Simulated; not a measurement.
Theory: DFT PBE, scalar-relativistic, plane waves, PAW. Cutoff 420 eV, Γ-centred meshes of about 0.25 Å⁻¹ or finer for metals and 0.3 Å⁻¹ for insulators (2π included), Gaussian smearing. No spin polarisation.

These are static total energies at zero pressure.

Two relaxed structures of Ge6Pd:

A.

```
CELL_PARAMETERS angstrom
-1.99276 1.99276 8.72316
1.99276 -1.99276 8.72316
1.99276 1.99276 -8.72316
ATOMIC_POSITIONS crystal
Ge 0.40346 0.90346 0.50000
Ge 0.90346 0.40346 0.50000
Ge 0.09654 0.59654 0.50000
Ge 0.59654 0.09654 0.50000
Ge 0.25000 0.75000 0.50000
Ge 0.75000 0.25000 0.50000
Pd 0.00000 0.00000 0.00000
```

B.

```
CELL_PARAMETERS angstrom
4.18786 0.00000 0.00000
-2.09393 3.62679 0.00000
0.00000 0.00000 10.60784
ATOMIC_POSITIONS crystal
Ge 0.33333 0.66667 0.06838
Ge 0.33333 0.66667 0.30715
Ge 0.00000 0.00000 0.38172
Ge 0.00000 0.00000 0.61828
Ge 0.66667 0.33333 0.93162
Ge 0.66667 0.33333 0.69285
Pd 0.00000 0.00000 0.00000
```

Question: Which form is favoured at zero pressure, and by what margin per atom?

Answer: B is lower, by 114 meV/atom. A has space group I4/mmm (No. 139), 19.8 Å³/atom and no gap on its mesh; B has space group P-3m1 (No. 164), 23.0 Å³/atom and no gap. Counting Ge atoms around Pd (those within 1.25 times the shortest such distance or 1.15 times the sum of covalent radii), A has Pd 8 and B has Pd 6. B holds Ge–Ge nets (shortest 2.51 Å); in A the shortest Ge–Ge distance is 2.68 Å, near bonding range too. The lower one is the more open, so pressure narrows the difference. In A, Ge on a site of symmetry 2mm is surrounded by 2 Pd at 2.61 Å and 5 Ge at 2.68–2.82 Å; Ge on a site of symmetry -4m2 is surrounded by 6 Ge at 2.68–2.82 Å; around Pd lie 8 Ge at 2.61 Å. In B, Ge on its first site is surrounded by 3 Pd at 2.52 Å, 1 Ge at 2.53 Å and 3 Ge at 2.82 Å; Ge on its second site is surrounded by 4 Ge at 2.53–2.54 Å; Pd is surrounded by 6 Ge at 2.52 Å; 1 more site not described. Both come from trial cells of a structure search.

Trial moments fell under 0.15 μB along the way in I4/mmm and P-3m1; another start might hold them. With atoms moved at random, B came back. A had no clear such test and can be a saddle point.

The preference for B by 114 meV/atom probably reflects germanium's tendency to form directed, two-centre sp³ bonds. Its coordinates show a slab of roughly tetrahedral Ge, much like a slice of the diamond structure, alternating with layers in which Pd sits between Ge sheets. The Ge–Ge distances of 2.53–2.54 Å within the slab are close to a normal single bond, whereas the 2.68–2.82 Å contacts in A point to weaker, more delocalised bonding spread over more neighbours. Palladium follows the usual link between coordination and bond length: six Ge at 2.52 Å in B against eight at 2.61 Å in A. The denser packing and additional Pd–Ge contacts of A evidently do not make up for the loss of strong Ge–Ge bonds. Because B already separates into Ge-like and Pd-containing layers, decomposition into elemental Ge and a Pd-richer germanide is a natural competitor, and the energy difference between these two forms does not show that either would survive it.

Wall-clock times, where recorded: PBE single point (2 runs, 7 atoms), 14 to 31 s each on one thread; PBE cell relaxation (2 runs, 7 atoms), 1.9 to 2.7 min each on one thread; PBE phonon run, 12 min on 3 threads. They ran on Intel Xeon 6975P-C (Granite Rapids). Launch command of the longest: `dft run input.yaml --threads 3 --pin off --max-ram 7680MiB --backend cpu --events-out ev --progress --plain --runs-dir out`. Each time covers all that its run computed. The hosts were shared, and the program was a development build.
